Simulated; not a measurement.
Structures of Sn$_{3}$Sb$_{2}$: which is lowest?

Plane-wave DFT with scalar-relativistic PAW potentials, cutoff 420 eV, Γ-centred meshes chosen by cell and gap, Gaussian smearing with energies taken to zero width. Every cell was relaxed (cell and atoms) in a run of its own, within the symmetry of its start. Functional: PBE.

Relaxed structures (starts from databases or built by putting these elements on another compound's sites):
A. R-3c, 10 atoms in the computed cell, a = 8.140 Å, c = 16.890 Å; sites (symmetry × multiplicity) Sn .2 × 18, Sb 3. × 12; start: built
B. P-3m1, 5 atoms in the computed cell, a = 5.327 Å, c = 6.412 Å; sites (symmetry × multiplicity) Sn -3m. × 1 + 3m. × 2, Sb 3m. × 2; start: built
C. Pn-3m, 10 atoms in the computed cell, a = 7.178 Å; sites (symmetry × multiplicity) Sn -42.m × 6, Sb .-3m × 4; start: built
D. R-3m, 5 atoms in the computed cell, a = 4.430 Å, c = 26.792 Å; sites (symmetry × multiplicity) Sn -3m × 3 + 3m × 6, Sb 3m × 6; start: built

**Question.** Rank them by energy. Could pressure change the order?

**Answer.**
```csv
structure,group,E − E(lowest) (meV/atom),V (Å³/atom),gap on mesh (eV)
D,R-3m,0.0,30.35,0.00
B,P-3m1,82,31.52,0.00
A,R-3c,138,32.31,0.00
C,Pn-3m,188,36.98,0.00
```

D is lowest, 82 meV/atom under B. The lowest is also the densest of these, so pressure wouldn't bring one of the others in at first order. Other structures may lie lower than all of these, and vibrations aren't counted.

Spin-orbit coupling is left out, which matters for the bands of heavy elements.

Cost: 4 timed runs behind this (PBE cell relaxation; inputs of 5 to 10 atoms) took 43 s to 5.4 min of wall time each, on one thread of various AMD EPYC and Intel Xeon processors. Launch command: `dft run input.yaml --threads 1 --pin off --max-ram 2560MiB --backend cpu --events-out ev --progress --plain --runs-dir out`. The hosts were shared, so the times are rough. The program was a development build.
